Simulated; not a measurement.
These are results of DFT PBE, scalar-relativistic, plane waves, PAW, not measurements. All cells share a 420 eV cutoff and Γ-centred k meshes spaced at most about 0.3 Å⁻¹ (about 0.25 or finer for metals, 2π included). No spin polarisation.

All energies are static (0 K, no zero-point motion).

Compare these two cells of Ti₂Te₂Mo, each relaxed at this level.

A.

Space group P-3m1 (No. 164). a = 3.260 Å, b = 3.260 Å, c = 12.467 Å, α = 90.00°, β = 90.00°, γ = 120.00°
```json
{"atom": "Ti", "site": "2d", "symmetry": "3m.", "x": "0.3333", "y": "0.6667", "z": "0.1534"}
{"atom": "Te", "site": "2d", "symmetry": "3m.", "x": "0.6667", "y": "0.3333", "z": "0.3248"}
{"atom": "Mo", "site": "1a", "symmetry": "-3m.", "x": "0.0000", "y": "0.0000", "z": "0.0000"}
```

B.

Space group I4/mmm (No. 139). a = 3.461 Å, b = 3.461 Å, c = 18.712 Å, α = 90.00°, β = 90.00°, γ = 90.00°
```
atom  site  symmetry       x       y       z
  Ti    4e       4mm  0.0000  0.0000  0.4233
  Te    4e       4mm  0.5000  0.5000  0.3461
  Mo    2a     4/mmm  0.0000  0.0000  0.0000
```

Question: Which is lower in energy, and by how much?

Answer: B is lower, by 0.34 eV/atom. A has space group P-3m1 (No. 164), 23.0 Å³/atom and no gap on its mesh; B has space group I4/mmm (No. 139), 22.4 Å³/atom and no gap. Counting Te atoms around Mo and Ti (those within 1.25 times the shortest such distance or 1.15 times the sum of covalent radii, 1.27 where that leaves under three; a plus sign parts nearer from farther groups; the shortest distance is added where it exceeds 1.18 times the sum of covalent radii), A has Ti 3, Mo 6+6 from 4.5 Å and B has Ti 4, Mo 2. In A, Ti has 3 Mo at 2.68 Å, 3 Te at 2.85 Å and 6 Ti at 3.26 Å; around Te lie 3 Ti at 2.85 Å and 6 Te at 3.26 Å; Mo is surrounded by 6 Ti at 2.68 Å and 6 Mo at 3.26 Å. In B, around Ti lie 4 Mo at 2.84 Å, 4 Te at 2.84 Å, 1 Ti at 2.87 Å and 4 Ti at 3.46 Å; Te is surrounded by 4 Ti at 2.84 Å, 1 Mo at 2.88 Å and 4 Te at 3.46 Å; Mo has 8 Ti at 2.84 Å, 2 Te at 2.88 Å and 4 Mo at 3.46 Å. Both come from invented guesses.

Spin–orbit coupling, which can matter for Te, is left out. Cells relaxed within their symmetry can be saddle points.
